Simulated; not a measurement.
SiS2, CdI2 type was relaxed with 3 functionals, cell and atoms free, the symmetry of the start kept (meshes: PBE-D3(BJ) 12×12×4, r2SCAN+rVV10 12×12×4, PBE-D4 12×12×4). Note: simulated data, non-magnetic, for a generated structure that need not be the stable one.

The PBE-D3(BJ) result:
```
CELL_PARAMETERS angstrom
3.26811 0.00000 0.00000
-1.63406 2.83027 0.00000
0.00000 0.00000 5.74864
ATOMIC_POSITIONS crystal
Si 0.00000 0.00000 0.00000
S 0.33333 0.66667 0.23014
S 0.66667 0.33333 0.76986
```

It is trigonal, P-3m1 (No. 164); a = 3.268 Å, c = 5.749 Å in the conventional setting, 17.72 Å³ an atom. Si is surrounded by 6 S at 2.30 Å; S is surrounded by 3 Si at 2.30 Å.

**Question.** Order the functionals by the relaxed volume, smallest first.
A. r2SCAN+rVV10
B. PBE-D3(BJ)
C. PBE-D4

**Answer.** B (17.72 Å³/atom), C (17.82 Å³/atom), A (18.31 Å³/atom).

**Question.** How does the cell change with PBE-D4?

**Answer.** a = 3.269 Å, c = 5.777 Å; the volume differs by +0.6 % from PBE-D3(BJ)'s. Si has 6 S at 2.30 Å; S has 3 Si at 2.30 Å.

**Question.** What lattice does r2SCAN+rVV10 give?

**Answer.** a = 3.281 Å, c = 5.893 Å; the volume differs by +3.3 % from PBE-D3(BJ)'s. Si is surrounded by 6 S at 2.31 Å; S is surrounded by 3 Si at 2.31 Å.

Wall-clock times with 3 atoms in the input: PBE band structure, 2.2 s; PBE-D4 relaxation, 6.1 s; PBE-D3(BJ) relaxation, 8.6 s; r2SCAN+rVV10 relaxation, 32 s. They ran on 2 threads of Arm Neoverse V1. The times give a sense of scale, and aren't a controlled comparison. The hosts were shared, so the times are rough. The program was a development build.
